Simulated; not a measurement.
Relaxed sheet of LuBi:

```
Lu Bi
1.0
     4.22209    0.00000    0.00000
     0.00000    4.22209    0.00000
     0.00000    0.00000   28.00000
Lu Bi
1 1
Cartesian
  0.0000 0.0000 14.0020
  2.1110 2.1110 13.9980
```

Level of theory: DFT PBE+D3(BJ), scalar-relativistic, plane waves, PAW. Settings: cutoff 420 eV, Γ-centred mesh 10×10×1 on the computed 2-atom cell, Gaussian smearing of 0.10 eV; no spin polarisation. The sheet is isolated along c (Coulomb cut-off).

Atoms relax at each strain; gaps are the least on the k mesh and, where one was run, the band path; stress is positive in compression; a small gap beside an unstrained semimetal counts as not resolved, since a crossing can lie between the k points. Unstrained, the gap is none (metal or semimetal) and the thickness 0.004 Å.

(1) How does it respond to biaxial strain?

Spin-orbit coupling is left out, which matters for the bands of heavy elements. The sheet is a generated trial structure of the square type, which may not exist. A slab's gap narrower than the smearing isn't settled. Gaps are read on the k points sampled, so a band crossing between them can be missed.

## Answers

(1) 
| strain (%) | ΔE (meV/cell) | σxx (N/m) | σyy (N/m) | gap | thickness (Å) |
| --- | --- | --- | --- | --- | --- |
| -4 | 138.2 | 2.51 | 2.51 | not resolved | 0.564 |
| -2 | 37.2 | 1.78 | 1.78 | none (metal or semimetal) | 0.004 |
| +2 | 33.4 | -1.39 | -1.39 | none (metal or semimetal) | 0.004 |
| +4 | 123.0 | -2.45 | -2.45 | not resolved | 0.004 |
| +7 | 337.9 | -3.59 | -3.59 | none (metal or semimetal) | 0.004 |

The stresses at ±2 % give slopes of 79 (xx) and 79 N/m (yy), which are C11 + C12 and C22 + C12 of the sheet. The energy agrees: (ΔE₊ + ΔE₋)/(ε²·A) with A = 17.83 Å² is 159 N/m, against their sum of 158 N/m. Compression by 2 % costs more than stretching (37 against 33 meV), the usual anharmonicity of bonds.

Wall time of the runs with 2 atoms in the input, where recorded: PBE+D3(BJ) cell relaxation, 34 s; PBE+D3(BJ) relaxation (5 runs), 33 s to 2.9 min each. They ran on 2 threads of Arm Neoverse V1. Launch command: `dft run input.yaml --threads 2 --pin off --max-ram 5632MiB --backend cpu --events-out ev --progress --plain --runs-dir out`. The times give a sense of scale, and aren't a controlled comparison. The hosts were shared, so the times are rough. The program was a development build.
